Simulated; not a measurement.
# Thermal properties of BaTaO$_{3}$ from its phonons

Computed with an electronic-structure code, DFT PBE, scalar-relativistic, plane waves, PAW. Plane waves to 420 eV; Γ-centred k mesh 10×10×10; Fermi-Dirac smearing of 0.15 eV. No spin polarisation. Phonons by linear response, acoustic sum rule imposed.

Equilibrium structure at this level:
```
Ba Ta O
1.0
     4.11852    0.00000    0.00000
     0.00000    4.11852    0.00000
     0.00000    0.00000    4.11852
Ba Ta O
1 1 3
Direct
  0.00000 0.00000 0.00000
  0.50000 0.50000 0.50000
  0.50000 0.00000 0.50000
  0.50000 0.50000 0.00000
  0.00000 0.50000 0.50000
```

The structure comes from a generated guess, relaxed at this level; another structure or a mixture of phases may lie lower. In a metal, frequencies and elastic constants depend on the k mesh and the smearing, soft modes and shear constants most. Some empty bands missed the eigensolver's threshold. Spin–orbit coupling is left out, which matters for heavy elements. The q mesh is coarse, so values between its points are rough.

Force constants from linear response on a 2×2×2 q mesh, interpolated to a fine mesh.

Phonon density of states, in bins of 10 cm⁻¹:
```
bin centre (cm⁻¹)  share of modes (%)
                5                 0.0
               15                 0.0
               25                 0.1
               35                 0.2
               45                 0.3
               55                 0.6
               65                 1.0
               75                 2.3
               85                 5.5
               95                 7.2
              105                 3.3
              115                 2.6
              125                 2.0
              135                 1.8
              145                 1.7
              155                 1.9
              165                 2.5
              175                 4.7
              185                 1.4
              195                 1.3
              205                 0.8
              215                 0.6
              225                 0.7
              235                 0.8
              245                 0.9
              255                 1.0
              265                 1.1
              275                 1.3
              285                 1.5
              295                 2.2
              305                 2.9
              315                 2.8
              325                 2.2
              335                 1.8
              345                 2.1
              355                 2.7
              365                 3.7
              375                 2.8
              385                 2.3
              395                 1.8
              405                 2.9
              415                 0.7
              425                 0.0
              435                 0.0
              445                 0.0
              455                 0.0
              465                 0.0
              475                 0.0
              485                 0.0
              495                 0.0
              505                 0.8
              515                 2.9
              525                 3.6
              535                 2.0
              545                 1.8
              555                 1.9
              565                 1.4
              575                 1.2
              585                 1.0
              595                 0.9
              605                 0.7
              615                 0.6
              625                 0.4
              635                 0.3
              645                 0.2
              655                 0.1
              665                 0.1
              675                 0.0
              685                 0.0
```

Question: Give the zero-point energy per atom.

Answer: 53.9 meV.

Question: How large are the vibrational entropy and heat capacity at 300 K?

Answer: S = 2.91 k_B and C_V = 2.49 k_B per atom, 83 % of the Dulong–Petit value.

Question: Tabulate them against temperature.

Answer:
```tsv
T (K)	F_vib (meV/atom)	S (k_B/atom)	C_V (k_B/atom)
100	51.3	0.84	1.21
200	39.0	1.98	2.08
300	17.8	2.91	2.49
400	-10.6	3.65	2.68
500	-44.8	4.26	2.79
600	-83.8	4.78	2.85
700	-126.9	5.22	2.89
800	-173.6	5.61	2.91
900	-223.5	5.95	2.93
1000	-276.1	6.26	2.94
```

The PBE phonon run behind this needed 6.3 min on one thread of Intel Xeon 6975P-C (Granite Rapids), with a peak memory of 1.4 GiB. Launch command: `dft run input.yaml --threads 1 --pin off --max-ram 2560MiB --backend cpu --events-out ev --progress --plain --runs-dir out`. The host was shared, so the time is rough. The program was a development build.
